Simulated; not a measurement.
# How much does Be in Ag(111), 2x2 scatter?, part 2 of 3

Aim: the resistance that Be in Ag(111), 2x2 adds to the host.

unnamed code; plane-wave DFT, PBE, PAW files; ballistic transport by layer matching (Landauer), zero bias; PAW set soft_1 (the session's first sound run).

So far, resistivity per at.% scaled from this dense plane, with the factor 3/4 for isotropic scattering (µΩ cm): step 3 (resistance at ideal sites) 0.806.

### Step 4. Relaxing the neighbours

The neighbours of the defect are let go while the lead's layers stay on their sites, since a lead must repeat to 0.01 Å.

This step: plane-wave DFT, PBE, PAW files; relaxation with the lead's layers held; PAW set soft_1.

File input.yaml:

```yaml
crystal:
  lattice:
    - [5.7787594586, 0.0, 0.0]
    - [-2.8893797293, 5.0045524935, 0.0]
    - [-1.4446898646, 0.8340920822, 25.9508553696]
  atoms:
    - { symbol: Ag, position: [0.0075757576, 0.9924242424, 0.0454545455] }
    - { symbol: Ag, position: [0.0075757576, 0.4924242424, 0.0454545455] }
    - { symbol: Ag, position: [0.5075757576, 0.9924242424, 0.0454545455] }
    - { symbol: Ag, position: [0.5075757576, 0.4924242424, 0.0454545455] }
    - { symbol: Ag, position: [0.1893939394, 0.3106060606, 0.1363636364] }
    - { symbol: Ag, position: [0.1893939394, 0.8106060606, 0.1363636364] }
    - { symbol: Ag, position: [0.6893939394, 0.3106060606, 0.1363636364] }
    - { symbol: Ag, position: [0.6893939394, 0.8106060606, 0.1363636364] }
    - { symbol: Ag, position: [0.3712121212, 0.1287878788, 0.2272727273] }
    - { symbol: Ag, position: [0.3712121212, 0.6287878788, 0.2272727273] }
    - { symbol: Ag, position: [0.8712121212, 0.1287878788, 0.2272727273] }
    - { symbol: Ag, position: [0.8712121212, 0.6287878788, 0.2272727273] }
    - { symbol: Ag, position: [0.053030303, 0.946969697, 0.3181818182] }
    - { symbol: Ag, position: [0.053030303, 0.446969697, 0.3181818182] }
    - { symbol: Ag, position: [0.553030303, 0.946969697, 0.3181818182] }
    - { symbol: Ag, position: [0.553030303, 0.446969697, 0.3181818182] }
    - { symbol: Ag, position: [0.2348484848, 0.2651515152, 0.4090909091] }
    - { symbol: Ag, position: [0.2348484848, 0.7651515152, 0.4090909091] }
    - { symbol: Ag, position: [0.7348484848, 0.2651515152, 0.4090909091] }
    - { symbol: Ag, position: [0.7348484848, 0.7651515152, 0.4090909091] }
    - { symbol: Be, position: [0.4166666667, 0.0833333333, 0.5] }
    - { symbol: Ag, position: [0.4166666667, 0.5833333333, 0.5] }
    - { symbol: Ag, position: [0.9166666667, 0.0833333333, 0.5] }
    - { symbol: Ag, position: [0.9166666667, 0.5833333333, 0.5] }
    - { symbol: Ag, position: [0.0984848485, 0.9015151515, 0.5909090909] }
    - { symbol: Ag, position: [0.0984848485, 0.4015151515, 0.5909090909] }
    - { symbol: Ag, position: [0.5984848485, 0.9015151515, 0.5909090909] }
    - { symbol: Ag, position: [0.5984848485, 0.4015151515, 0.5909090909] }
    - { symbol: Ag, position: [0.2803030303, 0.2196969697, 0.6818181818] }
    - { symbol: Ag, position: [0.2803030303, 0.7196969697, 0.6818181818] }
    - { symbol: Ag, position: [0.7803030303, 0.2196969697, 0.6818181818] }
    - { symbol: Ag, position: [0.7803030303, 0.7196969697, 0.6818181818] }
    - { symbol: Ag, position: [0.4621212121, 0.0378787879, 0.7727272727] }
    - { symbol: Ag, position: [0.4621212121, 0.5378787879, 0.7727272727] }
    - { symbol: Ag, position: [0.9621212121, 0.0378787879, 0.7727272727] }
    - { symbol: Ag, position: [0.9621212121, 0.5378787879, 0.7727272727] }
    - { symbol: Ag, position: [0.1439393939, 0.8560606061, 0.8636363636] }
    - { symbol: Ag, position: [0.1439393939, 0.3560606061, 0.8636363636] }
    - { symbol: Ag, position: [0.6439393939, 0.8560606061, 0.8636363636] }
    - { symbol: Ag, position: [0.6439393939, 0.3560606061, 0.8636363636] }
    - { symbol: Ag, position: [0.3257575758, 0.1742424242, 0.9545454545] }
    - { symbol: Ag, position: [0.3257575758, 0.6742424242, 0.9545454545] }
    - { symbol: Ag, position: [0.8257575758, 0.1742424242, 0.9545454545] }
    - { symbol: Ag, position: [0.8257575758, 0.6742424242, 0.9545454545] }
kpoints:
  mp_grid: { grid: [4, 4, 1] }
hamiltonian:
  xc: pbe
  pseudopotentials: { kind: paw, paw: { folder: soft_1 } }
scf:
  occupations: { method: fermi_dirac, width: 0.1 }
relax:
  f_tol: 0.03
  max_steps: 40
  constraints:
    - { sites: [0, 1, 2, 3, 4, 5, 6, 7, 8, 9, 10, 11, 32, 33, 34, 35, 36, 37, 38, 39, 40, 41, 42, 43] }
```

Started as:

```console
$ dft run input.yaml --threads 4 --pin off --max-ram 15360MiB --backend cpu --events-out ev --progress --plain --runs-dir out
```

Numbers of over 12 decimals in the logs are rounded to 6 here.

What it wrote:

```text
[...]
Crystal: 44 atoms, lattice volume = 750.501 Å³
Basis set: ecut = 420 eV, 14721 PW (Γ), exchange–correlation on 80×80×360 points (8 copies of the dense FFT grid, shifted against one another)
Bands: 492, of which v1, the nominal top of the filled ones, is band 410 counted from 1 (409 counted from 0)
Symmetry: 4 space group operations
[...]
k-points: 7 of 16
[...]
SCF iter   1: F=—  HF=-326499.512131 eV  |F-HF|=—  |Δ(HF+E_count)|=         —  Δρ=7.20e-2  dr2=1.13e2  ethr=3.10e-3  ⟨swp⟩=5.4  Hψ=11648  notcnv=0  defer=24
[...]
SCF iter   9: F=-326487.484514 eV  HF=-326487.484523 eV  |F-HF|=9.51e-6  |Δ(HF+E_count)|=   6.37e-6  Δρ=3.25e-5  dr2=1.15e-5  ethr=2.75e-9  ⟨swp⟩=2.0  Hψ=9866  notcnv=0
SCF 1 converged in 9 iterations: F = -326487.484514 eV  dr2 = 1.15e-5
[...]
relax step   1: F+E_penalty+E_count = -326487.48451369 eV  Δ(F+E_penalty+E_count) = +0.000e0 eV  max|allowed force component| = 3.576e-1 eV/Å  Δτ_max = 0.0000 Å  (9 SCF iters, dr2 threshold 2.25e-5 eV, accepted)
[...]
iter 1 solved again at ethr=4.50e-5 eV; its pass at ethr=3.10e-3 eV (dr2=3.69e-1 eV) is discarded
[...]
SCF iter   8: F=-326487.543014 eV  HF=-326487.543017 eV  |F-HF|=2.72e-6  |Δ(HF+E_count)|=   5.98e-7  Δρ=6.14e-6  dr2=2.83e-6  ethr=9.76e-10  ⟨swp⟩=3.0  Hψ=7443  notcnv=0
SCF 2 converged in 8 iterations: F = -326487.543014 eV  dr2 = 2.83e-6
[...]
relax step   2: F+E_penalty+E_count = -326487.54301400 eV  Δ(F+E_penalty+E_count) = -5.850e-2 eV  max|allowed force component| = 2.751e-1 eV/Å  Δτ_max = 0.1616 Å  (8 SCF iters, dr2 threshold 7.99e-6 eV, accepted)
SCF iter   1: F=—  HF=-326487.609178 eV  |F-HF|=—  |Δ(HF+E_count)|=         —  Δρ=2.01e-3  dr2=3.28e-2  ethr=5.91e-5  ⟨swp⟩=5.3  Hψ=7286  notcnv=0  defer=375
[...]
SCF iter  10: F=-326487.600499 eV  HF=-326487.600499 eV  |F-HF|=1.90e-7  |Δ(HF+E_count)|=   3.93e-7  Δρ=2.36e-6  dr2=2.04e-7  ethr=5.78e-10  ⟨swp⟩=2.0  Hψ=9091  notcnv=0
SCF 3 converged in 10 iterations: F = -326487.600499 eV  dr2 = 2.04e-7
relax step   3: F+E_penalty+E_count = -326487.60049922 eV  Δ(F+E_penalty+E_count) = -5.749e-2 eV  max|allowed force component| = 1.299e-1 eV/Å  Δτ_max = 0.0750 Å  (10 SCF iters, dr2 threshold 4.73e-6 eV, accepted)
[...]
relax step   4: F+E_penalty+E_count = -326487.60802967 eV  Δ(F+E_penalty+E_count) = -7.530e-3 eV  max|allowed force component| = 1.135e-2 eV/Å  Δτ_max = 0.0281 Å  (6 SCF iters, dr2 threshold 3.77e-6 eV, accepted)
[...]
SCF iter   3: F=-326487.608031 eV  HF=-326487.608031 eV  |F-HF|=1.43e-8  |Δ(HF+E_count)|=   3.20e-8  Δρ=1.26e-6  dr2=1.70e-8  ethr=1.22e-11  ⟨swp⟩=2.0  Hψ=9065  notcnv=0
SCF 5 converged in 3 iterations: F = -326487.608031 eV  dr2 = 1.70e-8
relax step   5: F+E_penalty+E_count = -326487.60803101 eV  Δ(F+E_penalty+E_count) = -1.334e-6 eV  max|allowed force component| = 1.136e-2 eV/Å  Δτ_max = 0.0000 Å  (3 SCF iters, accepted)
SCF converged after 3 iterations
Free energy (F): -326487.608031 eV
[...]
Internal energy: -326487.129476 eV  (E = F + TS)
E sigma→0 (E₀):  -326487.368754 eV
Entropy (-TS):   -0.478555 eV (-10.876 meV/atom)
Fermi energy:    16.835442 eV
[...]
--- Forces (eV/Å), atoms counted from 1 ---
  atom   1  Ag     0.00568626    -0.00061042     0.00123610
  atom   2  Ag    -0.00278850     0.00160994    -0.00686903
  atom   3  Ag    -0.00589786     0.00340513     0.00345548
  atom   4  Ag     0.00337177    -0.00461924     0.00123610
  atom   5  Ag    -0.00247856     0.00143100     0.00803265
  atom   6  Ag     0.00000977    -0.00253007     0.00504236
  atom   7  Ag     0.00219599     0.00125658     0.00504236
  atom   8  Ag    -0.00006633     0.00003830    -0.00168334
  atom   9  Ag    -0.00083689     0.00048318     0.05283240
  atom  10  Ag    -0.02148619    -0.01372168     0.09741882
  atom  11  Ag     0.00114023     0.02546842     0.09741882
  atom  12  Ag     0.02017788    -0.01164970     0.09883784
  atom  13  Ag    -0.00058873    -0.00019786     0.00224198
  atom  14  Ag     0.00013773    -0.00007952    -0.01136121
  atom  15  Ag     0.00045076    -0.00026024     0.00214592
  atom  16  Ag    -0.00012302     0.00060879     0.00224198
  atom  17  Ag     0.00201852    -0.00116539    -0.00618774
  atom  18  Ag     0.00034833     0.00314606    -0.00584737
  atom  19  Ag    -0.00255041    -0.00187469    -0.00584737
  atom  20  Ag    -0.00029147     0.00016828     0.00571526
  atom  21  Be     0.00000000     0.00000000     0.00000000
  atom  22  Ag     0.00000000     0.00000000     0.00000000
  atom  23  Ag     0.00000000     0.00000000     0.00000000
  atom  24  Ag     0.00000000     0.00000000     0.00000000
  atom  25  Ag     0.00255041     0.00187469     0.00584737
  atom  26  Ag     0.00029147    -0.00016828    -0.00571526
  atom  27  Ag    -0.00201852     0.00116539     0.00618774
  atom  28  Ag    -0.00034833    -0.00314606     0.00584737
  atom  29  Ag    -0.00045076     0.00026024    -0.00214592
  atom  30  Ag     0.00012302    -0.00060879    -0.00224198
  atom  31  Ag     0.00058873     0.00019786    -0.00224198
  atom  32  Ag    -0.00013773     0.00007952     0.01136121
  atom  33  Ag     0.00083689    -0.00048318    -0.05283240
  atom  34  Ag     0.02148619     0.01372168    -0.09741882
  atom  35  Ag    -0.00114023    -0.02546842    -0.09741882
  atom  36  Ag    -0.02017788     0.01164970    -0.09883784
  atom  37  Ag    -0.00219599    -0.00125658    -0.00504236
  atom  38  Ag     0.00006633    -0.00003830     0.00168334
  atom  39  Ag     0.00247856    -0.00143100    -0.00803265
  atom  40  Ag    -0.00000977     0.00253007    -0.00504236
  atom  41  Ag     0.00589786    -0.00340513    -0.00345548
  atom  42  Ag    -0.00337177     0.00461924    -0.00123610
  atom  43  Ag    -0.00568626     0.00061042    -0.00123610
  atom  44  Ag     0.00278850    -0.00160994     0.00686903
  max |Σ_I F_I| component: 3.30e-17 eV/Å
--- Relaxed structure (5 steps of the walk, 5 accepted, 0 SCFs on fresh bases) ---
  F+E_penalty+E_count = -326487.60803101 eV   max|allowed force component| = 1.136e-2 eV/Å
  atoms:
    - { symbol: Ag, position: [0.00757576, 0.992424, 0.045455] }
    - { symbol: Ag, position: [0.00757576, 0.492424, 0.045455] }
    - { symbol: Ag, position: [0.507576, 0.992424, 0.0454545455] }
    - { symbol: Ag, position: [0.507576, 0.492424, 0.045455] }
    - { symbol: Ag, position: [0.189394, 0.310606, 0.136364] }
    - { symbol: Ag, position: [0.189394, 0.810606, 0.1363636364] }
    - { symbol: Ag, position: [0.689394, 0.310606, 0.1363636364] }
    - { symbol: Ag, position: [0.689394, 0.810606, 0.136364] }
    - { symbol: Ag, position: [0.371212, 0.128788, 0.2272727273] }
    - { symbol: Ag, position: [0.371212, 0.628788, 0.2272727273] }
    - { symbol: Ag, position: [0.871212, 0.128788, 0.2272727273] }
    - { symbol: Ag, position: [0.871212, 0.628788, 0.2272727273] }
    - { symbol: Ag, position: [0.054396, 0.947567, 0.318985] }
    - { symbol: Ag, position: [0.053298, 0.446702, 0.320655] }
    - { symbol: Ag, position: [0.552562, 0.947438, 0.319041] }
    - { symbol: Ag, position: [0.552433, 0.445604, 0.318985] }
    - { symbol: Ag, position: [0.238533, 0.261467, 0.412702] }
    - { symbol: Ag, position: [0.238689, 0.771361, 0.412754] }
    - { symbol: Ag, position: [0.728639, 0.261311, 0.412754] }
    - { symbol: Ag, position: [0.734925, 0.765075, 0.408933] }
    - { symbol: Be, position: [0.416667, 0.083333, 0.500000] }
    - { symbol: Ag, position: [0.416667, 0.583333, 0.500000] }
    - { symbol: Ag, position: [0.916667, 0.083333, 0.500000] }
    - { symbol: Ag, position: [0.916667, 0.583333, 0.500000] }
    - { symbol: Ag, position: [0.104694, 0.905356, 0.587246] }
    - { symbol: Ag, position: [0.098409, 0.401591, 0.591067] }
    - { symbol: Ag, position: [0.594801, 0.905199, 0.587298] }
    - { symbol: Ag, position: [0.594644, 0.395306, 0.587246] }
    - { symbol: Ag, position: [0.280772, 0.219228, 0.680959] }
    - { symbol: Ag, position: [0.280901, 0.721063, 0.681015] }
    - { symbol: Ag, position: [0.778937, 0.219099, 0.681015] }
    - { symbol: Ag, position: [0.780036, 0.719964, 0.679345] }
    - { symbol: Ag, position: [0.462121, 0.037879, 0.772727] }
    - { symbol: Ag, position: [0.462121, 0.537879, 0.772727] }
    - { symbol: Ag, position: [0.962121, 0.037879, 0.772727] }
    - { symbol: Ag, position: [0.962121, 0.537879, 0.772727] }
    - { symbol: Ag, position: [0.143939, 0.856061, 0.863636] }
    - { symbol: Ag, position: [0.143939, 0.356061, 0.863636] }
    - { symbol: Ag, position: [0.643939, 0.856061, 0.863636] }
    - { symbol: Ag, position: [0.643939, 0.356061, 0.863636] }
    - { symbol: Ag, position: [0.325758, 0.174242, 0.954545] }
    - { symbol: Ag, position: [0.325758, 0.674242, 0.954545] }
    - { symbol: Ag, position: [0.825758, 0.174242, 0.954545] }
    - { symbol: Ag, position: [0.825758, 0.674242, 0.954545] }
```

Elapsed: 4.4 min, on 4 threads of Arm Neoverse V1, shared host; peak memory 6.4 GiB; 18 min of CPU time.

Step by step:

```
step  energy less that of the first step (eV)  largest force component (eV/Å)
   1                                   0.0000                          0.3576
   2                                  -0.0585                          0.2751
   3                                  -0.1160                          0.1299
   4                                  -0.1235                          0.0114
   5                                  -0.1235                          0.0114
```

Forces are held to the 4 operations that the run works with; a distortion that breaks them can't arise in this run.

The atoms that moved most (Å):

```
atom      dx      dy      dz  length
Ag19  -0.030  -0.016   0.095   0.101
Ag18  -0.001   0.034   0.095   0.101
Ag25   0.030   0.016  -0.095   0.101
Ag28   0.001  -0.034  -0.095   0.101
Ag17   0.027  -0.015   0.094   0.099
Ag27  -0.027   0.015  -0.094   0.099
Ag32   0.001  -0.001  -0.064   0.064
Ag14  -0.001   0.001   0.064   0.064
```

Numbers from this step:

```yaml
free_energy: -326487.6080 eV
energy_at_zero_smearing: -326487.3688 eV
fermi_energy: 16.84 eV
```

The largest force component on a free atom ends at 0.011 eV/Å, under the tolerance of 0.03, after 5 steps.

(Part 2 of 3 ends here.)

[Logs are printed without paths, hosts, clocks, repeated set-up lines and the standing remarks that a program may print on its own settings, such as how far it seeks lower states.]

[Hosts, paths, dates, database ids (printed as entryN), source tags and the programs' standing remarks are cut or masked in the printed files.]
